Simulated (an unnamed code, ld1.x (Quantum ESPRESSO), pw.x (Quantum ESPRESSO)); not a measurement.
# osmium: does the TM potential hold in the solid?

| Quantity | Value |
| --- | --- |
| Element | Os (Z = 76) |
| Generator | ld1.x (Quantum ESPRESSO) 7.5 |
| Type | norm-conserving Troullier–Martins (Kleinman–Bylander form) |
| Functional | PBE |
| Relativity | scalar-relativistic |
| Frozen core | [Xe] 4f14 |
| Valence charge | 8 |
| Reference configuration | 5d6 6s1 6p1 |
| Partial waves | 6s (bound): rc 2.55 bohr; 6p (bound): rc 3.10 bohr; 5d (bound): rc 1.38 bohr |
| Local potential | all-electron potential smoothed inside 2.50 bohr (lloc = -1) |
| Core correction | none |

Atomic tests: cutoffs needed: 35 Ry and 70 Ry (the cutoffs (Ry, on a coarse ladder) from which the occupation-weighted sum of valence levels, in a spherical-Bessel basis at the reference potential, stays within 10 and 1 mRy of its value at 400 Ry); ghost test: no extra level below or beside the all-electron valence levels (s, p, d, f tested) (spherical-Bessel basis up to 400 Ry, 20 bohr box); largest excitation error: +83 meV (all-electron minus pseudo) for 5d5 6s0 6p0, out of 7 test configurations.

Crystal test: fcc Os in pw.x 7.5, no spin, 15³ k-points, Fermi–Dirac smearing 0.01 Ry, cutoffs 85/340 Ry. The reference is all-electron LAPW (unnamed code) with the same functional, mesh and smearing; V0 and B0 come from Birch–Murnaghan fits to the pressures at five volumes. Errors are pseudo minus all-electron; Δ is the rms difference of the E(V) curves that follow from these fits, minima aligned, over ±6 % about the mean V0. Mesh and smearing are coarse, so the numbers serve the comparison and aren't converged zero-temperature values; the lattice is a test structure that the element need not adopt.

| V (Å³/atom) | P all-electron (GPa) | P pseudo (GPa) |
| --- | --- | --- |
| 13.607 | 22.98 | 22.49 |
| 13.965 | 10.88 | 10.54 |
| 14.323 | 0.41 | 0.17 |
| 14.681 | -8.65 | -8.80 |
| 15.039 | -16.48 | -16.57 |

All-electron: a0 = 3.856 Å (V0 = 14.34 Å³/atom), B0 = 387.2 GPa.

Pseudopotential: mean pressure error (GPa): -0.26; a0 (Å): 3.856; a0 error (%): -0.02; B0 error (%): -0.7; Δ (meV/atom): 0.8. The largest radius (3.10 bohr) exceeds half the bond length (2.58 bohr), so the spheres overlap, which is one possible source of error among others. The logarithmic derivative shows an extra or strongly shifted pseudo pole above the reference energy (s near 0.58 Ry).

**Question.** At the middle volume, how do free energy and pressure move when the wave cutoff is lowered (ecutrho kept at four times it)?

**Answer.**

| cutoff (Ry) | shift of F (meV/atom) | shift of P (GPa) |
| --- | --- | --- |
| 38 | +59.4 | -0.89 |
| 51 | +43.7 | -1.03 |
| 68 | +5.1 | -0.48 |

The run at the middle volume (120 k-points, 8 iterations) took about 15 s on one core of a shared host (Neoverse-V1, 32 threads, 247 GiB, load 25).
